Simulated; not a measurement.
The elements of this relaxed trial crystal are hidden behind letters.

```
lattice vectors (Å)
   4.3189    0.0000    0.0000
  -2.1595    3.7403    0.0000
   0.0000    0.0000   11.0487
fractional positions
X 0.3333 0.6667 0.3364
Z 0.0000 0.0000 0.9951
Z 0.6667 0.3333 0.6770
Q 0.0000 0.0000 0.4921
Q 0.6667 0.3333 0.1274
Q 0.3333 0.6667 0.8091
```

Computed with an electronic-structure code, DFT PBE, scalar-relativistic, plane waves, PAW. Cutoff 420 eV, Γ-centred 12×12×4 mesh (6-atom cell), Gaussian smearing of 0.02 eV, no spin polarisation.

```
Space group                                : P3m1 (No. 156)
Conventional cell                          : a = 4.319 Å, c = 11.049 Å
Volume per atom                            : 29.75 Å³
Density                                    : 6.02 g/cm³
Energy over the elements                   : −0.147 eV/atom
Gap on the 12×12×4 mesh of the 6-atom cell : 0.52 eV
```

Energies are uncorrected and count from the elements' standard states at the same level.

Question: X is a p-block element of period 5, Z is a p-block element of period 4 and Q is a p-block element of period 5. Which elements are they?

Answer: X = Sn, Z = Ge, Q = Te, so the formula is SnGe2Te3. Density times volume gives a mean mass of 6.02 × 29.75/1.6605 = 107.9 u per atom, and this set has 107.8 u. Sn is surrounded by 3 Te at 3.03 Å and 3 Te at 3.40 Å; around Ge on its first site lie 3 Te at 2.89 Å and 3 Te at 3.23 Å; around Te on its first site lie 3 Sn at 3.03 Å and 3 Ge at 3.22 Å; 3 more sites not described. Other sets within the hints have nearly the same mass, so mass alone doesn't settle it; this one was computed.

These runs have no spin–orbit coupling, which can matter for Te. Kohn–Sham gaps at this level usually fall short of measured ones. The missing spin–orbit coupling can work the other way here. Symmetry constrained the relaxation, so the result can be a saddle point.

Wall times with 6 atoms in the input, where recorded: PBE single point, 29 s; PBE cell relaxation (3 runs), 3.7 to 15 min each. They ran on one thread of AMD EPYC (Zen 3). Launch command: `dft run input.yaml --threads 1 --pin off --max-ram 2560MiB --backend cpu --events-out ev --progress --plain --runs-dir out`. The times give a sense of scale, and aren't a controlled comparison. The hosts were shared with other jobs. The program was a development build.
